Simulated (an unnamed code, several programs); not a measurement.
LaScN2, ordered on the wurtzite lattice (Pmn2_1) with 8 atoms a cell, relaxed with r2SCAN in the unnamed code (plane waves, PAW): it is orthorhombic, Pmn2_1 (No. 31); conventional cell a = 3.755 Å, b = 6.767 Å, c = 5.504 Å, 17.48 Å³ an atom. Sc is surrounded by 4 N at 2.09–2.17 Å; La is surrounded by 4 N at 2.38–2.56 Å; N is surrounded by 3 Sc at 2.09–2.17 Å and 1 La at 2.47 Å; N is surrounded by 1 Sc at 2.12 Å and 3 La at 2.38–2.56 Å. The cell was then scaled with its shape and fractional coordinates held, which makes it stiffer than a relaxed compression. The cell comes from a prototype generator: it can be a known phase or a hypothetical one. Spin polarisation is off.

```csv
V (Å³/atom),E (meV/atom)
16.433,27.04
17.482,0.00
18.007,5.82
18.531,22.21
```

Task: Pass a cubic E = c₀ + c₁u + c₂u² + c₃u³, with u = V − 17.613 Å³, through these points.

Result: c₀ = 0.36, c₁ = +5.646, c₂ = 21.597, c₃ = -1.9876 (meV and Å³).

Task: Where is the minimum, and what bulk modulus follows?

Result: dE/du = 0 at u = -0.128, so V₀ = 17.48 Å³. B = V₀ d²E/dV² = 17.48 × (2c₂ + 6c₃u) = 17.48 × 44.726 = 782 meV/Å³, and 1 meV/Å³ is 0.16022 GPa: 125 GPa. A third-order Birch-Murnaghan fit to all five points gives 17.48 Å³ and 124 GPa.

Task: Predict the energy and the pressure at the withheld volume, 16.958 Å³.

Result: With u = -0.655: E ≈ 6.49 meV and P = −dE/dV ≈ +4.04 GPa. The run gives 6.43 meV and, from its stress, +4.02 GPa.

Time and hardware: 5 of the runs behind this (r2SCAN single point; inputs of 8 atoms) needed 23 to 27 s of wall time each (median 23 s), on 2 threads of Arm Neoverse V2. Launch command: `dft run input.yaml --threads 2 --pin off --max-ram 3686MiB --backend cpu --events-out ev --progress --plain --runs-dir out`. The hosts were shared with other jobs. The unnamed code was a development build.
